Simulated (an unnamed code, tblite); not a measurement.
# TlF with GFN2-xTB from a Python script

These are simulated results from tblite 0.8.0, not measurements. The cell was built from a prototype and was relaxed with r2SCAN in plane waves (unnamed code). Not every such cell is a known phase. All runs are without spin polarisation.

Space group Pm-3m (No. 221), cubic; a = 3.360 Å in the conventional setting, 18.97 Å³ an atom. Around Tl lie 8 F at 2.91 Å; around F lie 8 Tl at 2.91 Å.

tblite solves periodic systems at the zone centre alone, so the script builds a cluster of 3×3×3 conventional cells (54 atoms), which folds in a coarse mesh of k points.

The script, run.py:

```python
import json
from ase import Atoms
from ase.build import make_supercell
from ase.units import Bohr, GPa, Hartree
from tblite.interface import Calculator

atoms = Atoms(['Tl', 'F'],
              cell=[[3.36007744, 0.0, 0.0], [0.0, 3.36007744, 0.0], [0.0, 0.0, 3.36007744]],
              scaled_positions=[[0.0, 0.0, 0.0], [0.5, 0.5, 0.5]],
              pbc=True)
cluster = make_supercell(atoms, [[3, 0, 0], [0, 3, 0], [0, 0, 3]])
calc = Calculator('GFN2-xTB', cluster.numbers, cluster.positions / Bohr, lattice=cluster.cell[:] / Bohr, periodic=cluster.pbc)
calc.set('temperature', 0.02 / Hartree)
calc.set('max-iter', 150)
res = calc.singlepoint()
levels = res.get('orbital-energies') * Hartree
nv = round(res.get('orbital-occupations').sum() / 2)
cells = len(cluster) // len(atoms)
out = {'energy_per_cell': res.get('energy') * Hartree / cells, 'homo': levels[nv - 1], 'lumo': levels[nv],
       'stress': (-res.get('virial') * Hartree / cluster.get_volume() / GPa).tolist(), 'charges': res.get('charges')[:len(atoms)].tolist(), 'electrons': 2 * nv / cells}
json.dump(out, open('results.json', 'w'))
for key, value in out.items():
    print(key, value)
```

Command: `python run.py`.

Output:

```
------------------------------------------------------------
  cycle        total energy    energy error   density error
------------------------------------------------------------
      1     -159.8386708701  -1.5991158E+02   2.1170359E-01
      2      117.9298716797   2.7776854E+02   7.0252267E-01
      3     -163.0760371111  -2.8100591E+02   1.6308443E-01
      4     -172.4902445819  -9.4142075E+00   4.6120745E-02
      5     -173.3693307852  -8.7908620E-01   8.5788401E-03
      6     -173.3793307742  -9.9999890E-03   3.6154257E-03
      7     -173.3867369732  -7.4061990E-03   6.7171890E-04
      8     -173.3868951121  -1.5813890E-04   1.0349609E-04
      9     -173.3869007802  -5.6680695E-06   3.4316952E-06
     10     -173.3869007831  -2.9375542E-09   6.7252209E-07
------------------------------------------------------------

energy_per_cell -174.74436625105565
homo -13.853386980925048
lumo -5.996753661154526
stress [[-3.488810789087958, -1.1692323271685164e-07, -1.1692327671024054e-07], [-1.1692323300010802e-07, -3.488810789088098, -1.1692322171813261e-07], [-1.1692327663237377e-07, -1.1692322176419404e-07, -3.4888107890880917]]
charges [0.24388869617609432, -0.24386904610136795]
electrons 10.0
```

The cycle table is in hartree for the whole cluster, and the lines after it are in eV (the energy for one cell). The printed stress is in GPa and positive in compression, and the pressure is its mean diagonal.

GFN2-xTB gives a gap of 7.86 eV. On the same cell, plane-wave PBE (unnamed code, 8×8×8 k points and the special points) gives a gap of 1.41 eV and r2SCAN a gap of 1.72 eV; on shared hosts these took about 1.2 and 3.3 core-seconds on the 2-atom cell. Spin-orbit coupling, left out in all these runs, can cut or reorder the gap by tenths of an eV, up to about 1 eV with Pb or Bi. xTB was fitted to molecules, so gaps, charges and pressures of solids can be far off, and the gap also depends on the size of the cluster.

The same script was run on cells scaled at fixed shape and fractional coordinates:

```tsv
volume (Å³/atom)	energy (meV/atom)	pressure (GPa, positive in compression)	gap (eV)
16.69	35.7	10.02	9.46
17.83	-5.9	2.15	8.59
18.97	0.0	-3.49	7.86
20.11	40.2	-7.61	7.23
21.24	105.1	-10.59	6.68
```

A Birch-Murnaghan fit puts the minimum at 18.22 Å³/atom, 3.9 % below the given cell, with a bulk modulus of 94.8 GPa at fixed shape.

xTB was fitted mostly to molecules, and a small cluster samples few k points, so gaps, pressures and kinks along a curve can be far from a solid's.

Spin-orbit coupling is left out; in compounds of Pb, Bi, Tl or Hg it can lower a gap by up to about 1 eV, split its edges or invert the bands.
